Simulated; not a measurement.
Theory: DFT PBE, scalar-relativistic, plane waves, PAW. All cells share a 420 eV cutoff and Γ-centred k meshes spaced at most about 0.3 Å⁻¹ (about 0.25 or finer for metals, 2π included). Collinear spin in cells that started with moments and kept them past the coarse steps, no spin elsewhere.

Each of these unrelaxed guesses is relaxed in cell and atoms within its symmetry. A guess keeps its type if space group and coordination stay and the shape of the cell changes little (axis ratios within about 15 %, angles within 6°); the volume may change.

1. LaTaO (collinear spin from parallel moments)

```
CELL_PARAMETERS angstrom
4.11493 0.00000 0.00000
0.00000 4.11493 0.00000
0.00000 0.00000 5.86391
ATOMIC_POSITIONS crystal
La 0.00000 0.50000 0.71341
La 0.50000 0.00000 0.28659
Ta 0.00000 0.00000 0.50000
Ta 0.50000 0.50000 0.50000
O 0.00000 0.00000 0.00000
O 0.50000 0.50000 0.00000
```

2. Zn2Cd3O5

```
CELL_PARAMETERS angstrom
-1.73071 1.73071 12.23797
1.73071 -1.73071 12.23797
1.73071 1.73071 -12.23797
ATOMIC_POSITIONS crystal
Zn 0.60000 0.60000 0.00000
Zn 0.40000 0.40000 0.00000
Cd 0.00000 0.00000 0.00000
Cd 0.20000 0.20000 0.00000
Cd 0.80000 0.80000 0.00000
O 0.65000 0.15000 0.50000
O 0.25000 0.75000 0.50000
O 0.85000 0.35000 0.50000
O 0.45000 0.95000 0.50000
O 0.05000 0.55000 0.50000
```

**Question.** Which keep their type?

**Answer.** Guess 2 keeps its type.

| guess | kept | start group | end group | V start (Å³/atom) | V end | b/a and c/a, end over start | nearest neighbours start | nearest neighbours end |
| --- | --- | --- | --- | --- | --- | --- | --- | --- |
| 1 | no | P4/nmm | P4/nmm | 16.5 | 23.1 | 1.00, 1.61 | La 8, O 10, Ta 4 | La 4, O 4, Ta 4 |
| 2 | yes | I-4m2 | I-4m2 | 14.7 | 14.9 | 1.00, 1.02 | Cd 4, O 4, Zn 4 | Cd 4, O 4, Zn 4 |

Neighbours count within 15 % of an atom's shortest distance; end groups are read at 0.02 Å (0.05 Å in metals).

Spin–orbit coupling, which can matter for Ta, is left out. The magnetic state reached may not be the lowest. Cells relaxed within their symmetry can be saddle points.

Run times: of two of the runs behind this (PBE cell relaxation; inputs of 6 to 10 atoms), the shorter needed 3.4 min of wall time and the longer 7.6 min, on 1 to 4 threads of Arm Neoverse V2 or Intel Xeon 6975P-C (Granite Rapids). Launch command of the longer: `dft run input.yaml --threads 1 --pin off --max-ram 2560MiB --backend cpu --events-out ev --progress --plain --runs-dir out`. The hosts were shared, so the times are rough. The program was a development build.
